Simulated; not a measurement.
Theory: DFT PBE, scalar-relativistic, plane waves, PAW. Cutoff 420 eV, Γ-centred meshes of about 0.25 Å⁻¹ or finer for metals and 0.3 Å⁻¹ for insulators (2π included), Gaussian smearing. No spin polarisation.

Temperature and zero-point effects are left out.

Two forms of In3PN2 were relaxed alike.

A.

Space group Pm (No. 6). a = 5.668 Å, b = 3.693 Å, c = 5.934 Å, α = 90.00°, β = 100.92°, γ = 90.00°
```csv
atom,site,symmetry,x,y,z
In,1b,m,0.3858,0.5000,0.8793
In,1a,m,0.0887,0.0000,0.2245
In,1a,m,0.8423,0.0000,0.5926
P,1b,m,0.4169,0.5000,0.3349
N,1b,m,0.6081,0.5000,0.6008
N,1a,m,0.1581,0.0000,0.8679
```

B.

Space group Imm2 (No. 44). a = 3.765 Å, b = 11.373 Å, c = 5.330 Å, α = 90.00°, β = 90.00°, γ = 90.00°
```
atom  site  symmetry       x       y       z
  In    4d       m.. 0.5000  0.3146  0.6525
  In    2b       mm2  0.5000  0.0000  0.5677
   P    2a       mm2  0.0000  0.0000  0.8812
   N    4d       m.. 0.0000  0.3283  0.8759
```

Question: Which is lower in energy, and by how much?

Answer: B is lower, by 159 meV/atom. A has space group Pm (No. 6), 20.3 Å³/atom and no gap on its mesh; B has P and N ordered on zinc blende sites, space group Imm2 (No. 44), 19.0 Å³/atom and no gap. Counting N or P atoms around In (for each partner element, those within 1.25 times its shortest distance or 1.15 times the sum of covalent radii, where it is the nearest in units of that sum or under 1.3; a plus sign parts groups by distance over the sum of covalent radii; a slash parts the counts of unlike sites), A has In 3/3+2/4+1 and B has In 4. The denser one is the lower, and pressure would at first widen the difference. Both come from trial cells of a structure search.

The zero gap of Imm2 may come from the functional, which often closes small gaps. Trial moments fell under 0.15 μB along the way in Pm and Imm2; another start might hold them. With atoms moved at random, B came back. A had no clear such test and can be a saddle point.

Wall-clock times, where recorded: PBE single point (4 runs, 6 atoms), 2.1 to 2.3 min each on one thread; PBE cell relaxation (2 runs, 6 atoms), 7.9 to 8.4 min each on one thread; PBE phonon run, 26 min on 3 threads. They ran on Intel Xeon at 2.5 GHz (Skylake/Cascade Lake). Launch command of the longest: `dft run input.yaml --threads 3 --pin off --max-ram 7680MiB --backend cpu --events-out ev --progress --plain --runs-dir out`. The times give a sense of scale, and aren't a controlled comparison. The hosts were shared, and the program was a development build.
